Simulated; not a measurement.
Level of theory: DFT PBE, scalar-relativistic, plane waves, PAW. All cells share a 420 eV cutoff and Γ-centred k meshes spaced about 0.3 Å⁻¹ or finer (0.25 for metals, 2π included). No spin polarisation.

These are static total energies at zero pressure.

Two forms of Be2Se were relaxed alike.

A.

```
Be Se
1.0
     3.22620    0.00000    0.00000
     0.00000    3.22620    0.00000
     0.00000    0.00000    8.44357
Be Se
4 2
Direct
  0.50000 0.50000 0.00000
  0.50000 0.00000 0.79729
  0.00000 0.00000 0.00000
  0.00000 0.50000 0.20270
  0.50000 0.00000 0.28574
  0.00000 0.50000 0.71426
```

B.

```
Be Se
1.0
     7.69910    0.00000    0.00000
     0.00000    3.75841    0.00000
     0.00000    0.00000    5.90640
Be Se
8 4
Direct
  0.47777 0.25000 0.41831
  0.02223 0.75000 0.91831
  0.52223 0.75000 0.58169
  0.97777 0.25000 0.08169
  0.52144 0.75000 0.20808
  0.02144 0.75000 0.29191
  0.47856 0.25000 0.79192
  0.97856 0.25000 0.70808
  0.83205 0.75000 0.60022
  0.66795 0.25000 0.10022
  0.16795 0.25000 0.39978
  0.33205 0.75000 0.89978
```

Question: Which is lower in energy, and by how much?

Answer: B is lower, by 281 meV/atom. A has space group P4/nmm (No. 129), 14.6 Å³/atom and no gap on its mesh; B has space group Pnma (No. 62), 14.2 Å³/atom and no gap. Counting Se atoms around Be (those within 1.25 times the shortest such distance or 1.15 times the sum of covalent radii, 1.27 where that leaves under three; the shortest distance is added where it exceeds 1.18 times the sum of covalent radii; a slash parts the counts of unlike sites), A has Be 4/4 from 2.9 Å and B has Be 2/3. In A, around Be on a site of symmetry -4m2 lie 8 Be at 2.28–2.35 Å and 4 Se at 2.90 Å; Be on a site of symmetry 4mm is surrounded by 4 Be at 2.35 Å and 4 Se at 2.39 Å; Se is surrounded by 4 Be at 2.39 Å. In B, around Be on its first site lie 5 Be at 2.14–2.28 Å and 2 Se at 2.38–2.39 Å; around Be on its second site lie 3 Be at 2.21–2.28 Å and 3 Se at 2.28–2.33 Å; Se is surrounded by 5 Be at 2.28–2.39 Å. Both come from trial cells of a structure search, whose lowest cell (P-4m2, 15.1 Å³/atom) lies 39 meV/atom below the lower of the two.

No dispersion correction is applied, so the spacing and binding between layers, chains or molecules are poorly described (P4/nmm), and this can change margins and order among such cells. The zero gap of Pnma may come from the functional, which often closes small gaps, or the cell may be a true semimetal. With atoms moved at random, B came back. A had no clear such test and can be a saddle point. Some types were kept out of the candidates beforehand, so the set may lack a known form.

Timing: 3 of the runs behind this (PBE cell relaxation; inputs of 6 to 12 atoms) took 47 s to 3.8 min of wall time each, on one thread of Arm Neoverse V2. Launch command: `dft run input.yaml --threads 1 --pin off --max-ram 2560MiB --backend cpu --events-out ev --progress --plain --runs-dir out`. The hosts were shared with other jobs. The program was a development build.
